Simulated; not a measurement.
Below is a relaxed structure of Zr2Cl. The cell was found from a proposed guess, not taken from experiment.

All numbers below come from an electronic-structure code, DFT PBE, scalar-relativistic, plane waves, PAW. Cutoff 420 eV, Γ-centred mesh, Gaussian smearing, no spin polarisation.

```yaml
crystal:
  lattice:
    - [3.34057, 0.00000, 0.00000]
    - [-1.67028, 2.89302, 0.00000]
    - [0.00000, 0.00000, 15.21162]
  atoms:
    - { symbol: Zr, position: [0.00000, 0.00000, 0.75236] }
    - { symbol: Zr, position: [0.00000, 0.00000, 0.24764] }
    - { symbol: Zr, position: [0.33333, 0.66667, 0.08431] }
    - { symbol: Zr, position: [0.66667, 0.33333, 0.91569] }
    - { symbol: Cl, position: [0.33333, 0.66667, 0.63540] }
    - { symbol: Cl, position: [0.66667, 0.33333, 0.36460] }
```

Formation energies are uncorrected and refer to the elements' standard structures at the same level (Cl₂ as a molecule).

Task: What space group does it have?

Result: P-3m1 (No. 164). Conventional cell: a = 3.341 Å, c = 15.212 Å. Around Zr on its first site lie 3 Cl at 2.62 Å, 3 Zr at 3.15 Å and 6 Zr at 3.34 Å; Zr on its second site is surrounded by 12 Zr at 3.15–3.34 Å; Cl has 3 Zr at 2.62 Å.

Task: What is its formation energy per atom?

Result: −0.83 eV/atom. Whether it is stable depends on the other phases of the system, which aren't compared here.

Task: Is it a metal?

Result: Yes, bands cross the Fermi level on the 12×12×2 mesh.

The last run used a 12×12×2 mesh (in the run's order of axes) for its 6-atom cell and Gaussian smearing of 0.10 eV. Weakly bound directions are ill-defined at this level, which has no dispersion term. Symmetry constrained the relaxation, so the result can be a saddle point.

Wall time of the runs with 6 atoms in the input, where recorded: PBE single point, 64 s; PBE cell relaxation (2 runs), 50 s to 3.2 min each. They ran on one thread of Intel Xeon at 2.5 GHz (Skylake/Cascade Lake). Launch command: `dft run input.yaml --threads 1 --pin off --max-ram 2560MiB --backend cpu --events-out ev --progress --plain --runs-dir out`. This isn't a like-for-like benchmark. The hosts were shared with other jobs. The program was a development build.
